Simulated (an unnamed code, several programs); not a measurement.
CuGaSe₂ as one 4-atom ordering (P3m1) on the wurtzite lattice, relaxed with PBE in the unnamed code (plane waves, PAW): it is trigonal, P3m1 (No. 156); a = 4.022 Å, c = 6.559 Å in the conventional setting, 22.98 Å³ an atom. Cu has 4 Se at 2.39–2.51 Å; Ga has 4 Se at 2.38–2.57 Å; Se has 1 Cu at 2.51 Å and 3 Ga at 2.57 Å; Se has 1 Ga at 2.38 Å and 3 Cu at 2.39 Å. The cell was then scaled with its shape and fractional coordinates held, which makes it stiffer than a relaxed compression. All values are calculated for a non-magnetic cell, which may be hypothetical.

```csv
V (Å³/atom),E (meV/atom)
21.598,16.67
22.977,0.00
23.666,3.39
24.356,12.99
```

Question: Pass a cubic E = c₀ + c₁u + c₂u² + c₃u³, with u = V − 23.149 Å³, through these points.

Answer: c₀ = 0.20, c₁ = +2.468, c₂ = 7.480, c₃ = -0.6176 (meV and Å³).

Question: Where is the minimum, and what bulk modulus follows?

Answer: dE/du = 0 at u = -0.162, so V₀ = 22.99 Å³. B = V₀ d²E/dV² = 22.99 × (2c₂ + 6c₃u) = 22.99 × 15.559 = 358 meV/Å³, and 1 meV/Å³ is 0.16022 GPa: 57 GPa. A third-order Birch-Murnaghan fit to all five points gives 22.98 Å³ and 57 GPa.

Question: Predict the energy and the pressure at the withheld volume, 22.288 Å³.

Answer: With u = -0.861: E ≈ 4.01 meV and P = −dE/dV ≈ +1.89 GPa. The run gives 3.96 meV and, from its stress, +1.88 GPa.

Cost: 5 of the runs behind this (PBE single point; inputs of 4 atoms) took 2.6 to 2.9 s of wall time each (median 2.8 s), on 2 threads of Intel Xeon Platinum 8488C (Sapphire Rapids). Launch command: `dft run input.yaml --threads 2 --pin off --max-ram 2764MiB --backend cpu --events-out ev --progress --plain --runs-dir out`. The hosts were shared, and the unnamed code was a development build.
